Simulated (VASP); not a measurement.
# CdTe in VASP: further runs, part 2 of 2

VASP 6.6.1. The steps go on from the part before.

## (3) Single point, r2SCAN

This run uses another cell than the first one, of 35.22 Å³/atom.

Input file POSCAR:

```
CdTe
1.0
    0.0000000000      3.2778776580      3.2778776580
    3.2778776580      0.0000000000      3.2778776580
    3.2778776580      3.2778776580      0.0000000000
Cd Te
1 1
Direct
    0.0000000000      0.0000000000      0.0000000000
    0.7500000000      0.7500000000      0.7500000000
```

Input file INCAR.step1:

```
SYSTEM = CdTe
PREC = Accurate ; ENCUT = 550
ISMEAR = 0 ; SIGMA = 0.01
LREAL = .FALSE. ; LASPH = .TRUE.
NELM = 120 ; NBANDS = 16
GGA = PE ; ALGO = Normal
EDIFF = 1E-5 ; LWAVE = .TRUE.
LCHARG = .FALSE. ; GGA_COMPAT = .FALSE.
```

Input file INCAR.step2:

```
SYSTEM = CdTe
PREC = Accurate ; ENCUT = 550
EDIFF = 1E-6 ; ISMEAR = 0
SIGMA = 0.01 ; LREAL = .FALSE.
LASPH = .TRUE. ; NELM = 120
ALGO = Normal ; ISIF = 2
LWAVE = .FALSE. ; LCHARG = .FALSE.
METAGGA = R2SCAN ; LMIXTAU = .TRUE.
NBANDS = 16 ; ISTART = 1
GGA_COMPAT = .FALSE.
```

Input file KPOINTS:

```
regular mesh
0
G
  6 6 6
  0 0 0
```

Potentials or basis: VASP PAW PBE potentials, release 64 (Cd, Te).

Command:

```sh
$ cat potpaw_PBE.64/Cd/POTCAR potpaw_PBE.64/Te/POTCAR > POTCAR
$ cp INCAR.step1 INCAR
$ mpirun -np 1 vasp_std > vasp.out
$ cp INCAR.step2 INCAR
$ mpirun -np 1 vasp_std > vasp.out
```

OUTCAR:

```text
SYSTEM = CdTe
   PREC = Accurate
   ENCUT = 550
   EDIFF = 1E-6
   ISMEAR = 0
   LREAL = .FALSE.
   LASPH = .TRUE.
   NELM = 120
   ISIF = 2
   METAGGA = R2SCAN
   ISTART = 1

 ion  position               nearest neighbor table
   1  0.000  0.000  0.000-   2 2.84   2 2.84   2 2.84   2 2.84
   2  0.750  0.750  0.750-   1 2.84   1 2.84   1 2.84   1 2.84

  LATTYP: Found a face centered cubic cell.
 ALAT       =     6.5557553160

  Lattice vectors:

 A1 = (   0.0000000000,   3.2778776580,   3.2778776580)
 A2 = (   3.2778776580,   0.0000000000,   3.2778776580)
 A3 = (   3.2778776580,   3.2778776580,   0.0000000000)

Analysis of symmetry for initial positions (statically):
=====================================================================
 Subroutine PRICEL returns:
 Original cell was already a primitive cell.

 Routine SETGRP: Setting up the symmetry group for a
 face centered cubic supercell.

 Subroutine GETGRP returns: Found 24 space group operations
 (whereof 24 operations were pure point group operations)
 out of a pool of 48 trial point group operations.

The static configuration has the point symmetry T_d .
[... 149 lines left out ...]

  energy without entropy =      -46.64138948  energy(sigma->0) =      -46.64138948

 E-fermi :   1.8771     XC(G=0):  -8.9440

 val. band max:        1.7942007613   @ k =   0.0000   0.0000   0.0000
 cond. band min:       2.9534146976   @ k =   0.0000   0.0000   0.0000
 fundamental gap:      1.1592139363
 Fermi energy:         1.8770693262

 k-point     1 :       0.0000    0.0000    0.0000
  band No.  band energies     occupation
      1      -9.5340      2.00000
      2      -6.6585      2.00000
      3      -6.6585      2.00000
      4      -6.6585      2.00000
      5      -6.4006      2.00000
      6      -6.4006      2.00000
[... 281 lines left out ...]
      3      -6.5280      2.00000
      4      -6.4455      2.00000
      5      -6.3876      2.00000
      6      -5.8577      2.00000
[... 8 lines left out ...]
     15      13.2889      0.00000
     16      13.6909      0.00000

------------------------ aborting loop because EDIFF is reached ----------------------------------------

  FORCE on cell =-STRESS in cart. coord.  units (eV):
  Direction    XX          YY          ZZ          XY          YZ          ZX
  --------------------------------------------------------------------------------------
  -------------------------------------------------------------------------------------
  Total        0.0577900      0.0577900      0.0577900      0.0000000      0.0000000     -0.0000000
  in kB        1.3144839      1.3144839      1.3144839      0.0000000      0.0000000     -0.0000000
  external PRESSURE =       1.3144839 kB  Pullay stress =       0.0000000 kB

 VOLUME and BASIS-vectors are now :
 -----------------------------------------------------------------------------
  energy-cutoff  :      550.00
  volume of cell :       70.44
      direct lattice vectors                 reciprocal lattice vectors
     0.000000000  3.277877658  3.277877658    -0.152537725  0.152537725  0.152537725
     3.277877658  0.000000000  3.277877658     0.152537725 -0.152537725  0.152537725
     3.277877658  3.277877658  0.000000000     0.152537725  0.152537725 -0.152537725

 POSITION                                       TOTAL-FORCE (eV/Angst)
 -----------------------------------------------------------------------------------
      0.00000      0.00000      0.00000         0.000000      0.000000     -0.000000
      4.91682      4.91682      4.91682        -0.000000     -0.000000      0.000000
 -----------------------------------------------------------------------------------
    total drift:                               -0.000000     -0.000000     -0.000000

  FREE ENERGIE OF THE ION-ELECTRON SYSTEM (eV)
  ---------------------------------------------------
  free  energy   TOTEN  =       -46.6413894757 eV

  energy  without entropy=      -46.6413894757  energy(sigma->0) =      -46.64138948
```

OUTCAR.step1:

```text
SYSTEM = CdTe
   PREC = Accurate
   ENCUT = 550
   ISMEAR = 0
   LREAL = .FALSE.
   LASPH = .TRUE.
[... 514 lines left out ...]
      0.00000      0.00000      0.00000        -0.000000      0.000000      0.000000
      4.91682      4.91682      4.91682         0.000000     -0.000000     -0.000000
 -----------------------------------------------------------------------------------
    total drift:                               -0.000000     -0.000000     -0.000000

  FREE ENERGIE OF THE ION-ELECTRON SYSTEM (eV)
  ---------------------------------------------------
  free  energy   TOTEN  =        -4.7986706450 eV

  energy  without entropy=       -4.7986706450  energy(sigma->0) =       -4.79867064
```

OSZICAR.step1:

```text
N       E                     dE             d eps       ncg     rms          rms(c)
DAV:   1     0.103425646663E+03    0.10343E+03   -0.82573E+03   512   0.999E+02
DAV:   2    -0.124242532581E+01   -0.10467E+03   -0.99341E+02   616   0.240E+02
DAV:   3    -0.499678157740E+01   -0.37544E+01   -0.37490E+01   616   0.469E+01
DAV:   4    -0.503199360546E+01   -0.35212E-01   -0.35211E-01   792   0.405E+00
DAV:   5    -0.503207275897E+01   -0.79154E-04   -0.79153E-04   632   0.185E-01    0.522E+00
DAV:   6    -0.481272035435E+01    0.21935E+00   -0.37329E-01   600   0.715E+00    0.432E+00
DAV:   7    -0.479725721963E+01    0.15463E-01   -0.10399E-01   576   0.207E+00    0.168E+00
DAV:   8    -0.479823071918E+01   -0.97350E-03   -0.10355E-02   576   0.114E+00    0.452E-01
DAV:   9    -0.479857274366E+01   -0.34202E-03   -0.96586E-04   584   0.319E-01    0.102E-01
DAV:  10    -0.479863064199E+01   -0.57898E-04   -0.11053E-04   672   0.102E-01    0.553E-02
DAV:  11    -0.479867151297E+01   -0.40871E-04   -0.81620E-05   576   0.561E-02    0.376E-02
DAV:  12    -0.479867064497E+01    0.86799E-06   -0.29344E-06   496   0.136E-02
   1 F= -.47986706E+01 E0= -.47986706E+01  d E =-.763581E-27
```

Wall time 86 s (1 thread of Intel Xeon (Emerald Rapids), shared host); peak memory 0.22 GiB.

Results:

```
Free energy            : -46.6414 eV
Pressure               : 0.1 GPa
Band gap on the k mesh : 1.16 eV
```

Levels at points of the mesh, in eV from the valence-band top:
| k point | band 5 | band 6 | band 7 | band 8 | band 9 | band 10 | band 11 | band 12 | band 13 | band 14 |
| --- | --- | --- | --- | --- | --- | --- | --- | --- | --- | --- |
| (0.00, 0.00, 0.00) | -8.19 | -8.19 | 0.00 | 0.00 | 0.00 | 1.16 | 5.05 | 5.05 | 5.05 | 7.87 |
| (0.50, 0.00, 0.00) | -8.19 | -7.85 | -4.30 | -0.74 | -0.74 | 2.19 | 5.60 | 5.60 | 7.38 | 9.10 |
| (0.50, 0.50, 0.00) | -8.17 | -7.71 | -4.18 | -1.79 | -1.79 | 2.95 | 2.99 | 9.26 | 9.64 | 9.64 |

Caveat: the PAW data sets were made with another functional, which shifts forces and pressure a little; spin-orbit coupling is left out, which moves the levels of the heavy elements.

## (4) How close it comes

Step 3. A measured gap of CdTe is 1.607 eV (0 K; a printed reference work, data compilation); the calculated 1.16 eV misses it by -0.45 eV. Spin-orbit coupling on Cd, Te is left out. The value is that of r2SCAN, without temperature or zero-point motion.
